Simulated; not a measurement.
Theory: DFT PBE, scalar-relativistic, plane waves, PAW. Settings: cutoff 420 eV, Γ-centred meshes spaced at most about 0.3 Å⁻¹, and about 0.25 Å⁻¹ or finer for metals (2π included), Gaussian smearing. No spin polarisation.

Temperature and zero-point effects are left out.

Two relaxed structures of AlIn5N6:

A.

```
CELL_PARAMETERS angstrom
3.25429 0.00000 0.00000
-1.62715 2.81830 0.00000
0.00000 0.00000 16.04388
ATOMIC_POSITIONS crystal
Al 0.00000 0.00000 0.00000
In 0.66667 0.33333 0.67131
In 0.00000 0.00000 0.50000
In 0.33333 0.66667 0.32869
In 0.66667 0.33333 0.15725
In 0.33333 0.66667 0.84275
N 0.00000 0.00000 0.75712
N 0.33333 0.66667 0.58571
N 0.66667 0.33333 0.41429
N 0.00000 0.00000 0.24288
N 0.33333 0.66667 0.06825
N 0.66667 0.33333 0.93175
```

B.

```
CELL_PARAMETERS angstrom
3.27752 0.00000 0.00000
0.00000 3.27752 0.00000
0.00000 0.00000 13.83740
ATOMIC_POSITIONS crystal
Al 0.00000 0.00000 0.50000
In 0.00000 0.00000 0.82691
In 0.50000 0.50000 0.65700
In 0.50000 0.50000 0.34300
In 0.00000 0.00000 0.17309
In 0.50000 0.50000 0.00000
N 0.00000 0.00000 0.00000
N 0.50000 0.50000 0.82817
N 0.00000 0.00000 0.64993
N 0.50000 0.50000 0.50000
N 0.00000 0.00000 0.35007
N 0.50000 0.50000 0.17183
```

Task: Which would you expect to be lower, and how large is the difference?

Result: A is lower, by 19 meV/atom. A has Al and In ordered on rock salt sites, space group P-3m1 (No. 164), 12.3 Å³/atom and a gap of 0.27 eV on its mesh; B has Al and In ordered on rock salt sites, space group P4/mmm (No. 123), 12.4 Å³/atom and no gap. Counting N atoms around Al and In (those within 1.25 times the shortest such distance or 1.15 times the sum of covalent radii; a plus sign parts nearer from farther groups), A has Al 6, In 6 and B has Al 2+4, In 6. Even the lower one lies +0.16 eV/atom against the reference forms of the elements (uncorrected), so neither is stable at this level. Both come from invented guesses.

The k mesh leaves some 4 meV/atom of noise in the energy of each metallic cell. Kohn–Sham gaps at this level usually fall short of measured ones. The zero gap of P4/mmm may come from the functional, which often closes small gaps. Cells relaxed within their symmetry can be saddle points.
